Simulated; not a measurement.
**N: forces and stress of a distorted cell**

Cell: elemental N built from a small cell holding one bonded unit and then distorted.

PBE, LAPW, all electrons, scalar-relativistic, cores by Dirac's equation, point nucleus. k-points 2×2×2 (half-step shift), Fermi–Dirac smearing of 0.15 eV. The mesh is coarse, so the numbers hold for this sampling and aren't converged over the zone. For a metal, stress, forces and moments on so few k-points can be far from the converged ones. Spin-restricted. Loosely bonded atoms or small units may carry spin, which this run forbids. Atoms are numbered as listed.

```
N
1.0
    -0.04847    2.29730    2.36221
     2.32541   -0.04268    2.35642
     2.20887    2.17498    0.07386
N
2
Direct
  0.86610 0.60328 0.60107
  0.95258 0.19154 0.75540
```

Question: Predict the output of the run.

Answer: 
Forces in eV/Å:
```
N1   -1.764  1.256 -2.741
N2    1.764 -1.256  2.741
```

Stress tensor (GPa, compression positive):
```
10.23  6.73 -2.24
 6.73 10.67  1.56
-2.24  1.56  8.89
```

```json
{
  "Pressure": "9.93 GPa",
  "Largest force": "3.493 eV/Å"
}
```

## All-electron DFT: N

This is elemental N in a small cell holding one bonded unit, strained and with atoms displaced.

Same method, mesh 2×2×2 with shift 0.5, 0.5, 0.5. No spin polarisation. Loosely bonded atoms or small units may carry spin, which this run forbids.

Extended XYZ with forces in eV/Å (pressure in GPa):

```xyz
2
Lattice="-1.7854 1.6878 1.5959 1.7072 -1.6753 1.5053 1.7261 1.6160 -1.5835" Properties=species:S:1:pos:R:3:forces:R:3 pbc="T T T" pressure=52.08
N    -0.1798    1.1277    1.9281    5.4961   -0.1121   -0.2374
N    -1.2343    1.2271    2.0719   -5.4961    0.1121    0.2374
```

Stress (GPa; xx, yy, zz, yz, xz, xy; compression positive): 99.12, 28.57, 28.54, 3.01, -6.68, -4.71.

N, all-electron reference calculation

System: elemental N in a small cell holding one bonded unit, strained and with atoms displaced.

Same method, mesh 2×2×2 with shift 0.5, 0.5, 0.5. The run is spin-unpolarised. Loosely bonded atoms or small units may carry spin, which this run forbids.

```xyz
2
Lattice="-1.9208 1.8385 1.9011 1.9214 -2.0007 2.0639 1.7830 1.8630 -2.0633" Properties=species:S:1:pos:R:3 pbc="T T T"
N     1.0011    1.1990    1.2563
N    -0.0130    1.5546    1.0383
```

```tsv
atom	Fx (eV/Å)	Fy (eV/Å)	Fz (eV/Å)
N1	0.607	-0.148	0.031
N2	-0.607	0.148	-0.031
```

Stress tensor (GPa, compression positive):
```
13.77 -2.31  1.96
-2.31  6.89 -1.77
 1.96 -1.77  7.44
```

| Item | Value |
| --- | --- |
| Pressure | 9.37 GPa |
| Largest force | 0.625 eV/Å |

# All-electron DFT: N

This is elemental N built from the fluorite structure and then distorted.

PBE, LAPW, all electrons, scalar relativity, no spin–orbit coupling, point nuclei. Brillouin zone: 3×3×3 Γ-centred, Fermi–Dirac smearing of 0.15 eV; a denser mesh would shift the values. For a metal, stress, forces and moments on so few k-points can be far from the converged ones. The run is spin-unpolarised. The cell's electron count is odd, so a run with spin could end lower. Atoms are numbered as listed.

Extended XYZ with forces in eV/Å (energy in eV, pressure in GPa):

```xyz
3
Lattice="-2.2023 -0.0457 2.1902 0.0482 2.1020 2.1926 -2.2668 2.1641 -0.1103" Properties=species:S:1:pos:R:3:forces:R:3 pbc="T T T" free_energy=-4457.8380 pressure=28.71
N    -2.0593    1.8507    3.1372   -0.5784    0.3579    1.0882
N    -3.1707    2.8995    4.1664    0.2017    0.4885   -0.6840
N    -5.3404    4.9998    6.2836    0.3768   -0.8464   -0.4042
```

Stress tensor (GPa, compression positive):
```
32.58 -3.51  4.94
-3.51 18.51 -7.43
 4.94 -7.43 35.05
```
